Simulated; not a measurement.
# ThTe (CsCl type): zero-pressure volume and bulk modulus with r²SCAN + D3(BJ)-ATM

What volume and stiffness does r²SCAN + D3(BJ)-ATM give for ThTe (CsCl type)?

Program: an electronic-structure code. Level of theory: DFT r²SCAN + D3(BJ)-ATM, scalar-relativistic, plane waves, PAW. These are calculated values, not measurements.

## (1) The system as given

It takes space group Pm-3m (No. 221, cubic). The conventional cell has a = 3.827 Å, b = 3.827 Å, c = 3.827 Å, α = 90.00°, β = 90.00°, γ = 90.00°. Th (site symmetry m-3m) is surrounded by 8 Te at 3.31 Å. Around Te (site symmetry m-3m) lie 8 Th at 3.31 Å.

As a file:

```
Th Te
1.0
     3.82700    0.00000    0.00000
     0.00000    3.82700    0.00000
     0.00000    0.00000    3.82700
Th Te
1 1
Direct
  0.00000 0.00000 0.00000
  0.50000 0.50000 0.50000
```

An earlier run on this cell at PBE gave 1.43 GPa at 28.025 Å³/atom (6×6×6 mesh), metallic.

## (2) At the given cell

File input.yaml:

```yaml
crystal:
  lattice:
    - [3.8270006763, 0.0, 0.0]
    - [0.0, 3.8270006763, 0.0]
    - [0.0, 0.0, 3.8270006763]
  atoms:
    - { symbol: Th, position: [0.0, 0.0, 0.0] }
    - { symbol: Te, position: [0.5, 0.5, 0.5] }
basis:
  ecutwfc: 500
  ecutrho_ratio: 4
kpoints:
  mp_grid: { grid: [6, 6, 6] }
hamiltonian:
  xc: r2scan
  dispersion: d3bjatm
scf:
  occupations: { method: gaussian, width: 0.05 }
output:
  forces: true
  stress: true
  eigenvalues: true
```

Command:

```sh
$ dft run input.yaml --threads 4 --pin off --max-ram 6144MiB --backend cpu --events-out ev --progress --plain --runs-dir out
```

The runs that follow: A step to a new volume; A step to a new volume; Volume × 0.98 of the new zero; Volume × 1.02 of the new zero; Volume × 0.96 of the new zero; Volume × 1.04 of the new zero.

Before running it: what results should come out? Wanted: V0; B0; gap on the mesh; dispersion energy.

The runs gave:

| quantity | value |
| --- | --- |
| V0 | 28.362 Å³/atom |
| B0 | 90 GPa |
| gap on the mesh | none (metal) |
| dispersion energy | -229 meV/atom |
| time in all | 5.5 s |

**Reading.** r²SCAN + D3(BJ)-ATM puts the minimum at 28.36 Å³/atom, +1.2 % from the cell given, which stood at 1.4 GPa under PBE, with a bulk modulus of 90 GPa. Spin–orbit coupling is left out, though the cell holds Th; in elements this heavy it can shift levels and gaps by tenths of an eV.

Run times: 8 of the runs behind this (inputs of 2 atoms) took 0.37 to 0.86 s of wall time each (median 0.77 s), on 4 threads of Intel Xeon 6975P-C (Granite Rapids). For example: PBE single point, 0.37 s. The hosts were shared with other jobs. The program was a development build.
